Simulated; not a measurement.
Pb: pressure and energy change per atom as volume scale varies

Results calculated with an electronic-structure code, not measured. Plane-wave DFT, scalar-relativistic PAW made under PBE with cores redone for the functional, no dispersion; the given relaxed cell is scaled uniformly, energy at zero smearing counts from the unscaled cell, pressure at the given Fermi-Dirac smearing is positive in compression.

The cell before it is scaled or strained (space group P6_3/mmc, No. 194):
```
CELL_PARAMETERS angstrom
3.60910 0.00000 0.00000
-1.80450 3.12560 0.00000
0.00000 0.00000 11.65330
ATOMIC_POSITIONS crystal
Pb 0.00000 0.00000 0.00000
Pb 0.00000 0.00000 0.50000
Pb 0.33333 0.66667 0.25000
Pb 0.66667 0.33333 0.75000
```

Settings of every row: spin polarised no; functional revPBE; wave cutoff 420 eV; smearing width 0.1 eV; k mesh 11x11x3.

Atom starting moment: 0 on all atoms.

Limits: no spin-orbit coupling, which can matter with elements this heavy; the cell comes from a prototype or a list of computed structures and needn't be the stable phase.

| row | volume scale | V (Å³/atom) | pressure (GPa) | energy change per atom (meV) |
| --- | --- | --- | --- | --- |
| 1 | 0.88 | 28.92 | 6.11 | 63.9 |
| 2 | 0.92 | 30.235 | ? | ? |
| 3 | 0.96 | 31.55 | 1.54 | 5.41 |
| 4 | 1.04 | 34.179 | -1.3 | 6.1 |
| 5 | 1.08 | 35.493 | -2.29 | 21.35 |
| 6 | 1.12 | 36.808 | -3.09 | 43.85 |

Question: what pressure and energy change per atom should row 2 give?

Worked fit of pressure. Take u = (V_r/V)^(2/3) − 1 with V_r = 34.179 Å³ an atom, which is twice the finite (Eulerian) strain; such expansions in the strain, on which the Birch-Murnaghan equation of state is built, carry the rest volume and the bulk modulus. The shown rows have u = 0.11783, 0.05481, 0, -0.02484, -0.0482. Least squares give pressure = −1.322 + 43.951 × u + 161.6 × u² GPa; a straight line predicts inner rows, each left out in turn, worse (root mean square 0.55 against 0.054 GPa). The rows lie off it by 0.01, -0.03, 0.02, 0.02, -0.02. The pressure vanishes at u = 0.0273, or V = 32.82 Å³ an atom, and there the bulk modulus at fixed shape and fractions is B = −V dP/dV = (2/3)(1 + u) dP/du = 36.2 GPa. Letting shape and atoms relax would as a rule lower it, by much in layered, chain or molecular crystals. The withheld row has u = 0.08517, so the fit gives −1.322 + 43.951 × (0.08517) + 161.6 × (0.08517)² = 3.59 GPa.

The calculation gave 3.55 GPa. The fit lies 0.04 GPa (1.1 % of the value, 0.43 % of the column's range) above it; its largest miss of a shown row is 0.03 GPa.

Worked fit of energy change per atom. Take u = (V_r/V)^(2/3) − 1 with V_r = 34.179 Å³ an atom, which is twice the finite (Eulerian) strain; such expansions in the strain, on which the Birch-Murnaghan equation of state is built, carry the rest volume and the bulk modulus. The shown rows have u = 0.11783, 0.05481, 0, -0.02484, -0.0482. Least squares give energy change per atom = 5.737 − 423.227 × u + 7770.56 × u² meV; a straight line predicts inner rows, each left out in turn, worse (root mean square 26 against 0.79 meV). The rows lie off it by 0.15, -0.47, 0.36, 0.31, -0.34 (root mean square 0.34 meV). The withheld row has u = 0.08517, so the fit gives 5.737 − 423.227 × (0.08517) + 7770.56 × (0.08517)² = 26.06 meV.

The calculation gave 25.37 meV. The fit lies 0.69 meV (2.7 % of the value, 1.2 % of the column's range) above it; its largest miss of a shown row is 0.47 meV.

Run times: 7 timed runs behind this (revPBE equation of state; inputs of 4 atoms) took 4.2 to 5.3 s of wall time each (median 4.8 s), on 2 threads of Arm Neoverse V1. The hosts were shared with other jobs. The program was a development build.
